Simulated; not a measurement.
**Li2S: the band gap up the ladder of functionals**

The task here is to estimate one member of a computed series from the others.

Code: an electronic-structure code. PAW datasets, plane waves. The values are computed, spin-unpolarised, and not measurements.

## The system as given

The cell was relaxed beforehand with r2SCAN.

Space group Fm-3m (No. 225), cubic; a = 5.691 Å in the conventional setting, 15.36 Å³ an atom. Around S lie 8 Li at 2.46 Å; around Li lie 4 S at 2.46 Å.

The structure in full:

```cif
data_structure
_symmetry_space_group_name_H-M 'Fm-3m'
_symmetry_Int_Tables_number 225
_cell_length_a 5.6906
_cell_length_b 5.6906
_cell_length_c 5.6906
_cell_angle_alpha 90.000
_cell_angle_beta 90.000
_cell_angle_gamma 90.000
_cell_volume 184.28
loop_
_atom_site_label
_atom_site_type_symbol
_atom_site_symmetry_multiplicity
_atom_site_Wyckoff_symbol
_atom_site_fract_x
_atom_site_fract_y
_atom_site_fract_z
_atom_site_occupancy
S1 S 4 a 0.00000 0.00000 0.00000 1
Li1 Li 8 c 0.25000 0.75000 0.75000 1
```

Set-up of the first run:

Input file input.yaml:

```yaml
crystal:
  lattice:
    - [0.0, 2.8452943326, 2.8452943326]
    - [2.8452943326, 0.0, 2.8452943326]
    - [2.8452943326, 2.8452943326, 0.0]
  atoms:
    - { symbol: S, position: [0.0, 0.0, 0.0] }
    - { symbol: Li, position: [0.25, 0.25, 0.25] }
    - { symbol: Li, position: [0.75, 0.75, 0.75] }
kpoints:
  mp_grid: { grid: [8, 8, 8] }
  band_path:
    path:
      - [[0.0, 0.0, 0.0], [0.5, -1.432645325859e-34, 0.5], [0.625, 0.25, 0.625]]
      - [[0.375, 0.375, 0.75], [0.0, 0.0, 0.0], [0.5, 0.5, 0.5], [0.5, 0.25, 0.75], [0.5, -1.432645325859e-34, 0.5]]
    npoints: 10
hamiltonian:
  xc: pbe
scf:
  occupations: { method: fermi_dirac, width: 0.02 }
  n_extra_bands: 4
output:
  forces: true
  stress: true
  eigenvalues: true
```

Run with:

```console
$ dft run input.yaml --threads 4 --pin off --max-ram 7372MiB --backend cpu --events-out ev --progress --plain --runs-dir out
```

Steps of the session up to this table: Band structure with PBE; Single point with r2SCAN; HSE06 at the same geometry; PBE0; Single point with LDA; One-shot GW from PBE; Quasiparticle levels, G0W0@PBE; DDH-PBE0; Hartree-Fock; Single point with LC-ωPBE.

One table of the session follows, with a row left open; its other results are not shown here.

| level | gap (eV) |
| --- | --- |
| PBE | 3.39 |
| r2SCAN | 3.87 |
| HSE06 | ? |
| PBE0 | 5.03 |
| LDA | 3.17 |
| G0W0@PBE (137 empty bands) | 4.93 |
| G0W0@PBE (341 empty bands) | 5.08 |
| DDH-PBE0 | 5.08 |
| Hartree-Fock | 10.46 |
| LC-ωPBE | 9.03 |

**Question.** Estimate the row for HSE06.

**Answer.** gap (eV): 4.34. In the column «gap (eV)» it lies between r2SCAN (3.87) and G0W0@PBE (137 empty bands) (4.93).

Meshes: PBE 8×8×8, r2SCAN 8×8×8, HSE06 6×6×6, PBE0 6×6×6, LDA 8×8×8, DDH-PBE0 6×6×6, Hartree-Fock 6×6×6, LC-ωPBE 6×6×6.

In words: The gap runs from 3.17 eV (LDA) to 10.46 eV (Hartree-Fock). PBE reaches 67 % of the G0W0@PBE value, and r2SCAN 76 %. PBE0 lies 0.69 eV above HSE06, which differs from it by screening the long-range exchange. Hartree-Fock lies above G0W0@PBE by 5.4 eV. G0W0 values are finite-basis, finite-mesh values.

Limits of these values: Warnings in the runs' records: stress exchange threshold loose, stress scf threshold loose.

Timing: 10 timed runs behind this (inputs of 3 atoms) needed 0.31 to 13 s of wall time each (median 9.9 s), on 4 threads of Intel Xeon 6975P-C (Granite Rapids). For example: LDA single point, 0.31 s; PBE band structure, 0.42 s; r2SCAN single point, 0.73 s; LC-wPBE single point, 7.8 s; PBE0 single point, 12 s; HSE06 single point, 13 s. The times give a sense of scale, and aren't a controlled comparison. The hosts were shared, so the times are rough. The program was a development build.
